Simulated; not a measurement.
Method: DFT PBE, scalar-relativistic, plane waves, PAW. All cells share a 420 eV cutoff and Γ-centred k meshes spaced about 0.3 Å⁻¹ or finer (0.25 for metals, 2π included). No spin polarisation.

These are static total energies at zero pressure.

Two forms of Ta5N were relaxed alike.

A.

```
Ta N
1.0
    -3.46555    3.46555    2.04203
     3.46555   -3.46555    2.04203
     3.46555    3.46555   -2.04203
Ta N
5 1
Direct
  0.00000 0.00000 0.00000
  0.80195 0.60302 0.40497
  0.39698 0.80195 0.19893
  0.19805 0.39698 0.59503
  0.60302 0.19805 0.80107
  0.50000 0.50000 0.00000
```

B.

```
Ta N
1.0
     3.22560    0.00000    0.00000
     0.00000    3.22560    0.00000
     0.00000    0.00000   18.18801
Ta N
10 2
Direct
  0.00000 0.50000 0.73618
  0.50000 0.00000 0.64237
  0.00000 0.50000 0.54706
  0.00000 0.50000 0.93163
  0.00000 0.50000 0.17296
  0.50000 0.00000 0.06837
  0.50000 0.00000 0.82704
  0.50000 0.00000 0.26382
  0.00000 0.50000 0.35763
  0.50000 0.00000 0.45294
  0.00000 0.50000 0.05263
  0.50000 0.00000 0.94737
```

Question: Which form is favoured at zero pressure, and by what margin per atom?

Answer: They are level within the accuracy (1 meV/atom apart, with A the lower in these runs). A has space group I4/m (No. 87), 16.3 Å³/atom and no gap on its mesh; B has space group P4/nmm (No. 129), 15.8 Å³/atom and no gap. Counting Ta atoms around N (those within 1.25 times the shortest such distance or 1.15 times the sum of covalent radii, 1.27 where that leaves under three), A and B both have N 6. Both come from trial cells of a structure search, whose lowest cell (I4/mmm, 16.0 Å³/atom) lies 47 meV/atom below the lower of the two.

The k mesh leaves some 4 meV/atom of noise in the energy of each metallic cell. These runs have no spin–orbit coupling, which can matter for Ta. Trial moments fell under 0.15 μB along the way in I4/m and P4/nmm; another start might hold them. With atoms moved at random, B came back. A had no clear such test and can be a saddle point. Some structure types and database cells were kept out of the candidates from the start, so a known form may be missing.

Wall time of the runs with 6 to 12 atoms in the input, where recorded: PBE single point (4 runs), 23 to 28 s each; PBE cell relaxation (3 runs), 2 to 3.4 min each. They ran on one thread of Intel Xeon Platinum 8488C (Sapphire Rapids). Launch command: `dft run input.yaml --threads 1 --pin off --max-ram 2560MiB --backend cpu --events-out ev --progress --plain --runs-dir out`. Each time covers all that its run computed. The hosts were shared, so the times are rough. The program was a development build.
